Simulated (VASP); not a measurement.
A run of VASP 6.6.1 is set up as follows.

INCAR

```
PREC     = Accurate       # precision mode
ENCUT    = 520            # plane-wave cutoff, eV
EDIFF    = 1E-6           # SCF threshold, eV
ISMEAR   = 0              # smearing method
SIGMA    = 0.1            # smearing width, eV
LREAL    = F              # projectors in reciprocal space
LASPH    = T              # aspherical terms in the spheres
NELM     = 100            # most SCF steps
ALGO     = Fast           # electronic algorithm
ISIF     = 2              # what is computed and relaxed
LWAVE    = F              # write WAVECAR
LCHARG   = F              # write CHGCAR
GGA      = PS             # functional
NBANDS   = 20             # bands
```

The input KPOINTS:

```
Automatic mesh
0
Gamma
  18 18 24
```

Contents of POSCAR:

```
Mn
1.0
    3.6076285377      0.0000000000      0.0000000000
   -1.8038142688      3.1242979610      0.0000000000
    0.0000000000      0.0000000000      2.3628751584
Mn
2
Direct
    0.3333333333      0.6666666667      0.0000000000
    0.6666666667      0.3333333333      0.0000000000
```

Potentials or basis: VASP PAW PBE potentials, release 64 (Mn_pv).

Run with:

```console
$ cat potpaw_PBE.64/Mn_pv/POTCAR > POTCAR
$ mpirun -np 1 vasp_std > vasp.out
```

**Question.** Predict the pressure.

**Answer.** 0.7 GPa.

**Question.** Predict the band gap on the k mesh.

**Answer.** None (metal or under the smearing width).

Stress tensor (GPa, compression positive):
```
 1.12  0.00  0.00
 0.00  1.12  0.00
 0.00  0.00 -0.07
```

Caveat: the PAW data sets were made with another functional, which shifts forces and pressure a little; the run has no spin polarisation. Spin polarisation is off, so any magnetic state and its effect on volume and gap are missing.

Run time: the PBEsol single point behind this (2 atoms in its input) took 3.1 min on one MPI rank of Intel Xeon Platinum 8488C (Sapphire Rapids). The host was shared with other jobs.
